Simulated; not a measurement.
Computed with an electronic-structure code (plane waves, PAW, 420 eV cutoff): PBEsol, scalar-relativistic, collinear spin, Γ-centred 10×10×10 mesh, 0.05 eV Gaussian smearing. The datasets are the program's generated set soft_2.

The calculation on XN, where X is one element, gave:

```yaml
Space_group: F-43m (No. 216)
Conventional_cell: a = 4.722 Å, b = 4.722 Å, c = 4.722 Å, α = 90.00°, β = 90.00°, γ = 90.00°
Volume: 13.16 Å³/atom
Band_gap: zero (metallic)
Density_of_states_at_the_Fermi_level: about 0.7 states/(eV·atom)
Magnetic_state: non-magnetic (the starting moments died out)
Site_spin_moments: none
Formation_energy_from_the_elements_0_K_uncorrected: -0.83 eV/atom
Bulk_modulus_Birch–Murnaghan: 244 GPa
Pressure_derivative_B0′: 4.0
```

Sites: X on 4a, N on 4d.

**Question.** Which element is X?
A. Y
B. Mo
C. Zr
D. Nb

**Answer.** D. X is Nb, so the compound is NbN.

The start was a prototype's sites filled with these elements. The Crystallography Open Database lists the compound in space groups P-6m2, P63/mmc, Fm-3m (rock salt), so this is a trial structure.

The starting moments died out; a magnetic state reached from other starts isn't excluded.

Time and hardware: 5 of the runs behind this (inputs of 2 atoms) needed 5.1 to 11 s of wall time each (median 5.4 s), on 4 threads (processor not recorded). Launch command: `dft run input.yaml --threads 4 --pin off --max-ram 4096MiB --backend cpu --events-out ev --progress --plain --runs-dir out`. The program was a development build.
